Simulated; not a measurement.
# BF (I4/mmm): a series of runs

Runs on BF. Level: PBE. Tasks: single point.

Program: an electronic-structure code. These are calculated values, not measurements. Logs are shortened: lines on timing, memory, paths and dates and some standing lists are left out, and cuts for length are marked.

### Step 1. The crystal as given

It takes space group I4/mmm (No. 139, tetragonal). The conventional cell has a = 3.242 Å, b = 3.242 Å, c = 4.052 Å, α = 90.00°, β = 90.00°, γ = 90.00°. B (site symmetry 4/mmm) is surrounded by 6 F at 2.03 to 2.29 Å. F (site symmetry 4/mmm) is surrounded by 6 B at 2.03 to 2.29 Å.

The cell was built by a generator and needn't be a form met in nature.

### Step 2. Single point, PBE, 10.01 Å³/atom (volume scaled by 0.94)

input.yaml

```yaml
crystal:
  lattice:
    - [-1.5880362913, 1.5880362913, 1.9844797658]
    - [1.5880362913, -1.5880362913, 1.9844797658]
    - [1.5880362913, 1.5880362913, -1.9844797658]
  atoms:
    - { symbol: B, position: [0.0, 0.0, 0.0] }
    - { symbol: F, position: [0.5, 0.5, 0.0] }
kpoints:
  mp_grid: { grid: [11, 11, 11] }
scf:
  occupations: { method: fermi_dirac, width: 0.05 }
hamiltonian:
  xc: pbe
  pseudopotentials: { kind: all_electron, lapw: { basis_error: 0.0005 } }
output:
  forces: true
  stress: true
  eigenvalues: true
```

Potentials or basis: all-electron LAPW, scalar-relativistic.

The run is started by

```
dft run input.yaml --threads 1 --pin off --max-ram 3072MiB --backend cpu --events-out ev --progress --plain --runs-dir out
```

Standard output:

```text
Warning: RAYON_NUM_THREADS=1 ignored (pool sized by the plan → 1); use --threads N
LAPW: plane waves up to 9.180 Å⁻¹, error target 5.0e-4 eV per atom; small_component_spin mean_spin; B in spheres of 0.896 Å, 5 of its electrons in bands, Dirac shells []; F in spheres of 1.088 Å, 7 of its electrons in bands, Dirac shells [] (how accurate: hamiltonian.pseudopotentials.lapw.basis_error, Limitations)
Engine: dft, aarch64-unknown-linux-gnu
Pseudopotentials: kind: all_electron
Pseudopotential: B, LAPW, valence charge 5, lapw/all_electron/scalar/gaussian/B, Koelling and Harmon's equation, gaussian nucleus
Pseudopotential: F, LAPW, valence charge 7, lapw/all_electron/scalar/gaussian/F, Koelling and Harmon's equation, gaussian nucleus
Functional definition: PBE
  parameter kappa = 0.804
  parameter beta = 0.06672455060314922
  exchange = pbe_x(kappa = kappa, mu = beta*pi^2/3)
  correlation = pbe_c(beta = beta)
Crystal: 2 atoms, lattice volume = 20.018 Å³
Basis set: ecut = 321.04500421414474 eV, 273 PW (Γ), exchange–correlation at level 2
Bands: 10, of which v1, the nominal top of the filled ones, is band 6 counted from 1 (5 counted from 0)
Symmetry: 16 space group operations
Space group: I4/mmm (ITA 139), of the structure as read, at distance tolerance 2.7e-5 Å
k-points: 126 of 1331
Non-local potential: B, projectors of the file, none
Non-local potential: F, projectors of the file, none
Initial density: superposition of atomic densities (chi_scale 0.1, normalization cell, long waves kept (reshape's long-wave potential 0.01 eV rms))
Initial wavefunctions: plane waves of lowest kinetic energy (no species holds an atomic orbital)
Functional: x = pbe(κ = 0.804, μ = 0.2195149727645171), c = pbe(β = 0.06672455060314922)
iter 1 solved again at ethr=3.95e-3 eV; its pass at ethr=1.00e-1 eV (dr2=4.74e-1 eV) is discarded
SCF iter   1: F=—  HF=-3390.387357 eV  |F-HF|=—  |Δ(HF+E_count)|=         —  Δρ=4.51e-2  dr2=4.73e-1  ethr=3.95e-3  ⟨swp⟩=2.0  Hψ=8908  notcnv=0
preconditioner: auto → none  [insulator: Δε(μ)=0.144 eV  Ē_g=12.562 eV  σ=0.050 eV  W_gap=0.62  n_scr=0 (ndim 8)  ℏωp=23.5 eV  f_vac=0.000  D(μ)=0.15/eV (n_scr^D=0)  ε∞_Penn≈4.5]
SCF iter   2: F=—  HF=-3390.264935 eV  |F-HF|=—  |Δ(HF+E_count)|=   1.22e-1  Δρ=2.79e-2  dr2=1.76e-1  ethr=3.94e-3  ⟨swp⟩=3.0  Hψ=4056  notcnv=0
iter 3 solved again at ethr=1.21e-4 eV; its pass at ethr=1.47e-3 eV (dr2=1.45e-2 eV) is discarded
SCF iter   3: F=—  HF=-3389.989110 eV  |F-HF|=—  |Δ(HF+E_count)|=   2.76e-1  Δρ=8.17e-3  dr2=1.45e-2  ethr=1.21e-4  ⟨swp⟩=2.0  Hψ=6185  notcnv=0
SCF iter   4: F=—  HF=-3389.989816 eV  |F-HF|=—  |Δ(HF+E_count)|=   7.06e-4  Δρ=4.61e-3  dr2=5.23e-3  ethr=1.20e-4  ⟨swp⟩=2.0  Hψ=3660  notcnv=0
SCF iter   5: F=—  HF=-3389.987026 eV  |F-HF|=—  |Δ(HF+E_count)|=   2.79e-3  Δρ=1.90e-3  dr2=8.90e-4  ethr=4.36e-5  ⟨swp⟩=2.0  Hψ=3154  notcnv=0
SCF iter   6: F=—  HF=-3389.986470 eV  |F-HF|=—  |Δ(HF+E_count)|=   5.55e-4  Δρ=3.63e-4  dr2=3.24e-5  ethr=7.42e-6  ⟨swp⟩=2.0  Hψ=3161  notcnv=0
SCF iter   7: F=—  HF=-3389.986450 eV  |F-HF|=—  |Δ(HF+E_count)|=   2.05e-5  Δρ=3.41e-5  dr2=2.82e-7  ethr=2.70e-7  ⟨swp⟩=2.0  Hψ=3154  notcnv=0
SCF iter   8: F=-3389.986450 eV  HF=-3389.986450 eV  |F-HF|=1.49e-9  |Δ(HF+E_count)|=   1.76e-7  Δρ=1.70e-6  dr2=5.94e-10  ethr=2.35e-9  ⟨swp⟩=2.0  Hψ=3159  notcnv=0
SCF 1 converged in 8 iterations: F = -3389.986450 eV  dr2 = 5.94e-10
SCF converged after 8 iterations
Free energy (F): -3389.986450 eV
Harris-Foulkes:  -3389.986450 eV  (|F-HF|=1.49e-9)
Internal energy: -3389.986148 eV  (E = F + TS)
E sigma→0 (E₀):  -3389.986299 eV
Entropy (-TS):   -0.000302 eV (-0.151 meV/atom)
Fermi energy:    6.377666 eV
--- Per-component energies (eV) ---
  E_band       = -375.188313
  E_kinetic    = 3392.047213
  E_xc         = -388.763487
  E_electrostatic = -6393.269874  (all electrons and nuclei)
  E_smearing   = -0.000302  (= −TS)
  E_closure    = 0.000000  (closes the sum)
  E_atoms      = -3383.669110  (free atoms, spherical and without spin; not in F)
  Σ components = -3389.986450   (vs F -3389.986450, Δ=0.00e0)
  Basis errors (estimates in eV, not in F): energy 1.9e-4 per atom: plane waves 1.7e-4 (9.6e-5 summed), levels above the bands 1.6e-123, relativity 3.7e-9, radial functions 1.5e-5, core shells 3.8e-8; eigenvalues (radial functions only) 6.4e-6; not estimated: angular momenta, meshes, grids; target (lapw.basis_error) 5.0e-4; muffin-tin radii B 0.896 Å, F 1.088 Å
--- Forces (eV/Å), atoms counted from 1 ---
  atom   1  B     -0.00000000     0.00000000     0.00000000
  atom   2  F     -0.00000000     0.00000000    -0.00000000
  max |Σ_I F_I| component: 3.16e-30 eV/Å
--- Stress (GPa, compression-positive) ---
       15.679941       0.000000       0.000000
        0.000000      15.679941       0.000000
        0.000000       0.000000      27.142016
  P = ⅓ Tr σ = 19.5006 GPa (195.006 kbar)
--- Band table (eV; the first three rows and the last of 126) ---
  k-point 0: bands = ["-170.1450", "-19.2102", "-0.3053", "0.3676", "0.6497", "0.6497", "10.9668", "10.9668", "13.0279", "21.2748"]
  k-point 1: bands = ["-170.1450", "-19.1634", "-0.5774", "-0.3880", "0.6026", "1.7407", "10.3751", "10.8664", "12.8991", "20.1706"]
  k-point 2: bands = ["-170.1450", "-19.0360", "-1.4177", "-0.6052", "0.4740", "2.9006", "9.1456", "10.6560", "12.6425", "18.5072"]
  k-point 125: bands = ["-170.1450", "-18.4255", "-2.7359", "-0.9508", "-0.7329", "3.2657", "9.9463", "10.2052", "10.8478", "14.7814"]
```

Wall time 9.1 s (1 thread of Arm Neoverse V2, shared host); peak memory 0.33 GiB.

What came out:

| Item | Value |
| --- | --- |
| Free energy | -3389.9864 eV |
| Pressure | 19.5 GPa |
| Band gap on the k mesh | 0.39 eV, indirect (least direct gap 0.51 eV) |

Caveat: an odd mesh through Γ misses points on the zone boundary, where band edges often lie.

### Step 3. Single point, PBE, 10.22 Å³/atom (volume scaled by 0.96)

input.yaml: that of step 2 with these lines changed.

```diff
@@ -2,5 +2,5 @@
   lattice:
-    - [-1.5880362913, 1.5880362913, 1.9844797658]
-    - [1.5880362913, -1.5880362913, 1.9844797658]
-    - [1.5880362913, 1.5880362913, -1.9844797658]
+    - [-1.5992200139, 1.5992200139, 1.9984554359]
+    - [1.5992200139, -1.5992200139, 1.9984554359]
+    - [1.5992200139, 1.5992200139, -1.9984554359]
   atoms:
```

Potentials or basis: all-electron LAPW, scalar-relativistic.

The run is started by

```
dft run input.yaml --threads 1 --pin off --max-ram 3072MiB --backend cpu --events-out ev --progress --plain --runs-dir out
```

Wall time 9 s (1 thread of Arm Neoverse V2, shared host); peak memory 0.32 GiB.

Results (log left out):

```yaml
Free_energy: -3390.0349 eV
Pressure: 17.0 GPa
Band_gap_on_the_k_mesh: 0.37 eV, indirect (least direct gap 0.40 eV)
```

Caveat: an odd mesh through Γ misses points on the zone boundary, where band edges often lie.

### Step 4. Single point, PBE, 10.44 Å³/atom (volume scaled by 0.98)

input.yaml: that of step 3 with these lines changed.

```diff
@@ -2,5 +2,5 @@
   lattice:
-    - [-1.5992200139, 1.5992200139, 1.9984554359]
-    - [1.5992200139, -1.5992200139, 1.9984554359]
-    - [1.5992200139, 1.5992200139, -1.9984554359]
+    - [-1.610249466, 1.610249466, 2.0122383227]
+    - [1.610249466, -1.610249466, 2.0122383227]
+    - [1.610249466, 1.610249466, -2.0122383227]
   atoms:
```

The run is started by

```
dft run input.yaml --threads 1 --pin off --max-ram 3072MiB --backend cpu --events-out ev --progress --plain --runs-dir out
```

Wall time 9.2 s (1 thread of Arm Neoverse V2, shared host); peak memory 0.33 GiB.

It converged, with:

```yaml
Free_energy: -3390.0771 eV
Pressure: 14.8 GPa
Band_gap_on_the_k_mesh: 0.30 eV, direct
```

Caveat: an odd mesh through Γ misses points on the zone boundary, where band edges often lie.

### Step 5. Single point, PBE, 10.65 Å³/atom

input.yaml: that of step 4 with these lines changed.

```diff
@@ -2,5 +2,5 @@
   lattice:
-    - [-1.610249466, 1.610249466, 2.0122383227]
-    - [1.610249466, -1.610249466, 2.0122383227]
-    - [1.610249466, 1.610249466, -2.0122383227]
+    - [-1.62112986, 1.62112986, 2.02583494]
+    - [1.62112986, -1.62112986, 2.02583494]
+    - [1.62112986, 1.62112986, -2.02583494]
   atoms:
```

The run is started by

```
dft run input.yaml --threads 1 --pin off --max-ram 3072MiB --backend cpu --events-out ev --progress --plain --runs-dir out
```

It took 9.2 s on 1 thread of Arm Neoverse V2, shared host; peak memory 0.32 GiB.

The run converged. Its results:

```
Free energy            : -3390.1137 eV
Pressure               : 12.8 GPa
Band gap on the k mesh : 0.20 eV, direct
```

Caveat: an odd mesh through Γ misses points on the zone boundary, where band edges often lie.

### Step 6. Single point, PBE, 10.86 Å³/atom (volume scaled by 1.02)

input.yaml: that of step 5 with these lines changed.

```diff
@@ -2,5 +2,5 @@
   lattice:
-    - [-1.62112986, 1.62112986, 2.02583494]
-    - [1.62112986, -1.62112986, 2.02583494]
-    - [1.62112986, 1.62112986, -2.02583494]
+    - [-1.6318661322, 1.6318661322, 2.0392514564]
+    - [1.6318661322, -1.6318661322, 2.0392514564]
+    - [1.6318661322, 1.6318661322, -2.0392514564]
   atoms:
```

Potentials or basis: all-electron LAPW, scalar-relativistic.

The run is started by

```
dft run input.yaml --threads 1 --pin off --max-ram 3072MiB --backend cpu --events-out ev --progress --plain --runs-dir out
```

Run time: 9.2 s. Hardware: 1 thread of Arm Neoverse V2, shared host; peak memory 0.32 GiB.

It converged, with:

* Free energy: -3390.1452 eV
* Pressure: 11.0 GPa
* Band gap on the k mesh: 0.12 eV, direct

Caveat: an odd mesh through Γ misses points on the zone boundary, where band edges often lie.

### Step 7. Single point, PBE, 11.07 Å³/atom (volume scaled by 1.04)

input.yaml: that of step 6 with these lines changed.

```diff
@@ -2,5 +2,5 @@
   lattice:
-    - [-1.6318661322, 1.6318661322, 2.0392514564]
-    - [1.6318661322, -1.6318661322, 2.0392514564]
-    - [1.6318661322, 1.6318661322, -2.0392514564]
+    - [-1.6424629625, 1.6424629625, 2.05249372]
+    - [1.6424629625, -1.6424629625, 2.05249372]
+    - [1.6424629625, 1.6424629625, -2.05249372]
   atoms:
```

The run is started by

```
dft run input.yaml --threads 1 --pin off --max-ram 3072MiB --backend cpu --events-out ev --progress --plain --runs-dir out
```

Wall time 9.2 s (1 thread of Arm Neoverse V2, shared host); peak memory 0.33 GiB.

It converged, with:

```
Free energy            : -3390.1723 eV
Pressure               : 9.4 GPa
Band gap on the k mesh : 0.08 eV, direct
```

Caveat: an odd mesh through Γ misses points on the zone boundary, where band edges often lie.

### Step 8. Single point, PBE, 11.29 Å³/atom (volume scaled by 1.06)

input.yaml: that of step 7 with these lines changed.

```diff
@@ -2,5 +2,5 @@
   lattice:
-    - [-1.6424629625, 1.6424629625, 2.05249372]
-    - [1.6424629625, -1.6424629625, 2.05249372]
-    - [1.6424629625, 1.6424629625, -2.05249372]
+    - [-1.6529247921, 1.6529247921, 2.0655672809]
+    - [1.6529247921, -1.6529247921, 2.0655672809]
+    - [1.6529247921, 1.6529247921, -2.0655672809]
   atoms:
```

The run is started by

```
dft run input.yaml --threads 1 --pin off --max-ram 3072MiB --backend cpu --events-out ev --progress --plain --runs-dir out
```

Wall time 9.2 s (1 thread of Arm Neoverse V2, shared host); peak memory 0.33 GiB.

The run converged. Its results:

```
Free energy            : -3390.1953 eV
Pressure               : 7.9 GPa
Band gap on the k mesh : 0.13 eV, direct
```

Caveat: an odd mesh through Γ misses points on the zone boundary, where band edges often lie.
